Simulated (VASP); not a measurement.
# MgI₂: relaxation of the atoms

MgI₂, P1 (no. 1), 3 atoms in the cell. R2SCAN; PAW potentials I, Mg (PBE set).

What the run is for: geometry.

## Input

INCAR:
```
SYSTEM = MgI2
METAGGA = R2SCAN ; ISMEAR = 0
SIGMA = 0.03 ; LWAVE = .False.
LCHARG = .False. ; ISIF = 2
NSW = 120 ; PREC = Accurate
LASPH = .True. ; LREAL = .False.
ALGO = Normal ; EDIFF = 1E-6
NELM = 120 ; GGA_COMPAT = .False.
IBRION = 2 ; EDIFFG = -0.002
NELMIN = 4 ; ENCUT = 500
EFERMI = MIDGAP ; LMIXTAU = .True.
```

KPOINTS:
```
Automatic mesh
0
Gamma
  6 6 4
  0 0 0
```

POSCAR:
```
MgI2
1.0
    4.1400000000      0.0000000000      0.0000000000
   -2.0700000000      3.5853451717      0.0000000000
    0.0000000000      0.0000000000      6.8800000000
I Mg
2 1
Direct
    0.6683560000      0.3282420000      0.7454750000
    0.3338250000      0.6665270000      0.2430980000
    0.0075120000     -0.0008390000      0.0095680000
```

Commands:
```
cat potpaw_PBE.64/I/POTCAR potpaw_PBE.64/Mg/POTCAR > POTCAR
mpirun -np 1 vasp_std > vasp.out
```

## Result

- Ionic steps: 14
- SCF steps in all: 94

Ionic steps:

| Step | Energy (eV) | Largest force (eV/A) | SCF steps |
|---|---|---|---|
| 1 | -56.87764 | 0.5797 | 20 |
| 2 | -56.90273 | 0.3708 | 9 |
| 3 | -56.91986 | 0.1106 | 11 |
| 4 | -56.91993 | 0.1055 | 6 |
| 5 | -56.92087 | 0.0648 | 7 |
| 6 | -56.92144 | 0.0148 | 7 |
| 7 | -56.92145 | 0.0140 | 4 |
| 8 | -56.92148 | 0.0120 | 4 |
| 9 | -56.92153 | 0.0081 | 6 |
| 10 | -56.92153 | 0.0066 | 4 |
| 11 | -56.92153 | 0.0029 | 4 |
| 12 | -56.92153 | 0.0039 | 4 |
| 13 | -56.92154 | 0.0025 | 4 |
| 14 | -56.92154 | 0.0015 | 4 |

VASP 6.6.1 took 1084 s on 1 core (Intel Xeon 6975P-C (Granite Rapids)), a shared host.
